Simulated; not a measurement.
This trial cell of TaSi2 was written down by chemical analogy (P6_222, No. 180). Its size is a guess.

```yaml
crystal:
  lattice:
    - [4.84000, 0.00000, 0.00000]
    - [-2.42000, 4.19156, 0.00000]
    - [0.00000, 0.00000, 6.65000]
  atoms:
    - { symbol: Ta, position: [0.50000, 0.00000, 0.50000] }
    - { symbol: Ta, position: [0.00000, 0.50000, 0.16667] }
    - { symbol: Ta, position: [0.50000, 0.50000, 0.83333] }
    - { symbol: Si, position: [0.16580, 0.33160, 0.50000] }
    - { symbol: Si, position: [0.33160, 0.16580, 0.16667] }
    - { symbol: Si, position: [0.83420, 0.16580, 0.83333] }
    - { symbol: Si, position: [0.83420, 0.66840, 0.50000] }
    - { symbol: Si, position: [0.66840, 0.83420, 0.16667] }
    - { symbol: Si, position: [0.16580, 0.83420, 0.83333] }
```

Theory: DFT PBE, scalar-relativistic, plane waves, PAW. Cutoff 420 eV, Gaussian smearing, Γ-centred meshes. Cell and atoms relax first on a coarse mesh, the cell is then made exact in the group found at 0.06 to 0.08 Å, and last on a converged mesh; the steps can't lower the symmetry of their start. No spin polarisation.

A guess keeps its type if space group and coordination stay and the shape of the cell changes little (axis ratios within about 15 %, angles within 6°); the volume may change.

Problem. Does it keep its structure type, or change into something else?

Solution. It keeps its type. The symmetry stays P6_222 (No. 180). The volume per atom shrinks by 2.2 %, from 15.0 to 14.7 Å³. The shortest distance goes from 2.62 Å (Si–Si) to 2.57 Å (Si–Si). The ratio c/a of the conventional cell changes by a factor of 1.00. Counting neighbours within 15 % of an atom's shortest distance, the start has Si 10, Ta 10 and the end Si 10, Ta 10.

Formation energies are uncorrected and refer to the elements' standard structures at the same level.

Problem. At what energy does it end?

Solution. −0.48 eV/atom. It lies below the elements, which doesn't yet make it stable against other compounds or structures.

The last run used a 6×6×6 mesh for its 9-atom cell and Gaussian smearing of 0.10 eV. Spin–orbit coupling, which can matter for Ta, is left out. The cell is a metal run without spin; a magnetic state may lie lower. A later test with randomly moved atoms came back to the same energy, though modes that don't fit the test's cell weren't probed.

Time and hardware: of two of the runs behind this (PBE cell relaxation; inputs of 9 atoms), the shorter needed 8.2 s of wall time and the longer 19 s, on one thread of AMD EPYC 9R45 (Zen 5). Launch command: `dft run input.yaml --threads 1 --pin off --max-ram 2560MiB --backend cpu --events-out ev --progress --plain --runs-dir out`. The hosts were shared, and the program was a development build.
